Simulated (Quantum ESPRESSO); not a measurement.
A run of Quantum ESPRESSO 7.5:

Contents of pw.in:

```
&CONTROL
  calculation = 'scf'
  prefix = 'pwscf'
  outdir = './tmp'
  pseudo_dir = './pseudo'
  tprnfor = .true.
  disk_io = 'nowf'
/
&SYSTEM
  ibrav = 0
  nat = 8
  ntyp = 4
  ecutwfc = 45
  ecutrho = 360
  nbnd = 53
  occupations = 'smearing'
  smearing = 'gaussian'
  degauss = 0.00367493
  nspin = 2
  starting_magnetization(1) = 0.2143
  starting_magnetization(2) = 0
  starting_magnetization(3) = -0.2143
  starting_magnetization(4) = -0
  tot_magnetization = 0
  nosym = .true.
  starting_ns_eigenvalue(1,1,1) = 0
  starting_ns_eigenvalue(2,1,1) = 0
  starting_ns_eigenvalue(3,1,1) = 1
  starting_ns_eigenvalue(4,1,1) = 1
  starting_ns_eigenvalue(5,1,1) = 1
  starting_ns_eigenvalue(1,2,1) = 0
  starting_ns_eigenvalue(2,2,1) = 0
  starting_ns_eigenvalue(3,2,1) = 0
  starting_ns_eigenvalue(4,2,1) = 0
  starting_ns_eigenvalue(5,2,1) = 0
  starting_ns_eigenvalue(1,1,3) = 0
  starting_ns_eigenvalue(2,1,3) = 0
  starting_ns_eigenvalue(3,1,3) = 0
  starting_ns_eigenvalue(4,1,3) = 0
  starting_ns_eigenvalue(5,1,3) = 0
  starting_ns_eigenvalue(1,2,3) = 0
  starting_ns_eigenvalue(2,2,3) = 0
  starting_ns_eigenvalue(3,2,3) = 1
  starting_ns_eigenvalue(4,2,3) = 1
  starting_ns_eigenvalue(5,2,3) = 1
/
&ELECTRONS
  conv_thr = 2d-06
  electron_maxstep = 100
  mixing_beta = 0.7
  mixing_ndim = 20
  mixing_fixed_ns = 5
/
ATOMIC_SPECIES
Cr1   51.9961 cr_lda_v1.5.uspp.F.UPF
N1    14.0070 n_lda_v1.2.uspp.F.UPF
Cr2   51.9961 cr_lda_v1.5.uspp.F.UPF
N2    14.0070 n_lda_v1.2.uspp.F.UPF
CELL_PARAMETERS angstrom
   3.2467063400    0.0000000000    0.0000000000
  -1.6233531700    2.8117301700    4.5251137800
   1.6233531700   -2.8117301700    4.5251137800
ATOMIC_POSITIONS crystal
Cr1    0.0000000000    0.0000000000    0.0000000000
Cr1    0.0000000000    0.2500000000    0.2500000000
N1     0.3333333333    0.4583333333    0.7916666667
N1     0.6666666667    0.5416666667    0.2083333333
Cr2    0.0000000000    0.5000000000    0.5000000000
Cr2    0.0000000000    0.7500000000    0.7500000000
N2     0.3333333333    0.9583333333    0.2916666667
N2     0.6666666667    0.0416666667    0.7083333333
K_POINTS automatic
3 3 3 0 0 0
HUBBARD {ortho-atomic}
U Cr1-3d 3.0
U Cr2-3d 3.0
```

Potentials or basis: GBRV 1.5 LDA.

Run with:

```bash
$ OMP_NUM_THREADS=1 mpirun -n 2 pw.x -nk 2 -in pw.in > pw.out
```

Hardware: 2 MPI ranks on Arm Neoverse V1, on a shared host.

How long does it take, and how much memory?

Run time: 97 s on 2 MPI ranks on Arm Neoverse V1, on a shared host, peak memory 0.52 GiB a rank. Counts: scf iterations 20, k pools 2, bands 53, k points 14, g dense 64325.
